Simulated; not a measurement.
## Settings compared: LuCo₂Si₂

Launch command:

```bash
dft run input.yaml --threads 1 --pin off --max-ram 2560MiB --backend cpu --events-out ev --progress --plain --runs-dir out
```

input.yaml:

```yaml
crystal:
  lattice:
    - [0.0, 4.043648, 0.0]
    - [4.043648, 0.0, 0.0]
    - [2.021824, 2.021824, -4.603649]
  atoms:
    - { symbol: Lu, position: [0.0, 0.0, 0.0] }
    - { symbol: Si, position: [0.378, 0.378, 0.244] }
    - { symbol: Si, position: [0.622, 0.622, 0.756] }
    - { symbol: Co, position: [0.75, 0.25, 0.5] }
    - { symbol: Co, position: [0.25, 0.75, 0.5] }
  symmetry: { tolerance: 0.0003 }
kpoints:
  mp_grid: { grid: [5, 5, 5], shift: [0, 0, 0] }
magnetization:
  spin_polarized: false
scf:
  occupations: { method: fermi_dirac, width: 0.1463 }
hamiltonian:
  pseudopotentials: { kind: paw }
  xc: pbesol
basis:
  ecutwfc: 420
output:
  forces: true
  stress: true
  eigenvalues: true
```

Origin of the cell: a known structure type with other elements, at an estimated volume, so it need not be a known compound.

Output of this run (shortened):

```
SCF iter   1: F=—  HF=-26044.344086 eV  Δρ=1.22e-2  dr2=6.78e-2
SCF iter   2: F=—  HF=-26044.333549 eV  Δρ=4.24e-3  dr2=8.67e-3
SCF iter   3: F=—  HF=-26044.333370 eV  Δρ=1.02e-3  dr2=5.87e-4
SCF iter   4: F=—  HF=-26044.332871 eV  Δρ=6.26e-4  dr2=4.29e-4
SCF iter   5: F=—  HF=-26044.332745 eV  Δρ=3.87e-4  dr2=1.45e-4
SCF iter   6: F=—  HF=-26044.332729 eV  Δρ=1.94e-4  dr2=2.51e-5
SCF iter   7: F=—  HF=-26044.332736 eV  Δρ=4.68e-5  dr2=1.48e-6
SCF iter   8: F=—  HF=-26044.332736 eV  Δρ=3.69e-5  dr2=6.71e-7
SCF iter   9: F=—  HF=-26044.332736 eV  Δρ=1.61e-5  dr2=1.07e-7
SCF iter  10: F=-26044.332736 eV  HF=-26044.332736 eV  Δρ=9.60e-7  dr2=6.01e-10
SCF 1 converged in 10 iterations: F = -26044.332736 eV  dr2 = 6.01e-10
SCF converged after 10 iterations
Free energy (F): -26044.332736 eV
Harris-Foulkes:  -26044.332736 eV  (|F-HF|=8.55e-10)
Internal energy: -26044.061593 eV  (E = F + TS)
E sigma→0 (E₀):  -26044.197164 eV
Entropy (-TS):   -0.271144 eV (-54.229 meV/atom)
Fermi energy:    14.316487 eV
--- Per-component energies (eV) ---
  E_band       = -537.102249
  E_kinetic    = 1413.385027
  E_local      = -14068.103788  (includes V_loc(G=0)·N_el)
  E_nonlocal   = 1545.381005
  E_hartree    = 5984.164209
  E_xc         = -644.076342
  E_vxc        = -763.766473  (∫ρ·V_xc dr)
  E_paw        = -11219.584651  (= ΣΔE_a)
  E_vpaw       = -632.328188  (= ΣTr[D̂ρ^β])
  E_aug_tail   = 0.000183  (compensation charges beyond the density's cutoff)
  E_ewald      = -9056.859363
  E_core_change = 1.632127  (= ΣΔE_core)
  E_smearing   = -0.271144  (= −TS)
  Σ components = -26044.332736   (vs F -26044.332736, Δ=0.00e0)
--- Forces (eV/Å), atoms counted from 1 ---
  atom   1  Lu     0.000000     0.000000     0.000000
  atom   2  Si     0.000000     0.000000    -2.105740
  atom   3  Si     0.000000     0.000000     2.105740
  atom   4  Co     0.000000     0.000000    -0.000000
  atom   5  Co     0.000000     0.000000     0.000000
  max |Σ_I F_I| component: 4.86e-16 eV/Å
--- Stress (GPa, compression-positive) ---
      -17.811677       0.000000       0.000000
        0.000000     -17.811677       0.000000
        0.000000       0.000000      -0.144664
  P = ⅓ Tr σ = -11.9227 GPa (-119.227 kbar)
```

The same input was run again with these changes:

1. `basis.xc_grid` default → 4; `kpoints.mp_grid.grid` [5, 5, 5] → [4, 4, 4]
2. `kpoints.mp_grid.grid` [5, 5, 5] → [8, 8, 8]
3. `basis.ecutwfc` 420 → "400 eV"
4. `crystal.symmetry` { tolerance: 0.0003 } → { detect: false }; `scf.algorithm` default → density_mixing; `basis.xc_grid` default → 4

```
 run        end  SCF iterations  P (GPa)  max force component (eV/Å)  moment (μB)  ΔE(σ→0) (meV/atom)
base  converged              10   -11.92                       2.106            –                   0
   1  converged               9   -11.78                       2.143            –               12.19
   2  converged               9   -11.97                       2.111            –               -2.37
   3  converged               9   -11.91                       2.105            –                1.00
   4  converged               9   -11.92                       2.106            –                0.00
```

Energies are compared only where functional, datasets, charge and starting cell are the same.

Not properties of the system: run 1 (too coarse or loose: `kpoints.mp_grid.grid` = [4, 4, 4]).

Caveats of the base run: no spin polarisation, so a magnetic state may lie lower; no spin-orbit coupling, though heavy elements are present; the k mesh is coarse if the cell is a metal.

Run 3: the cutoff lies below the datasets' advice.

The base run took 3 s on 1 thread of Intel(R) Xeon(R) 6975P-C (Granite Rapids), on a shared host, peak memory 0.42 GiB, from the program's own first density.
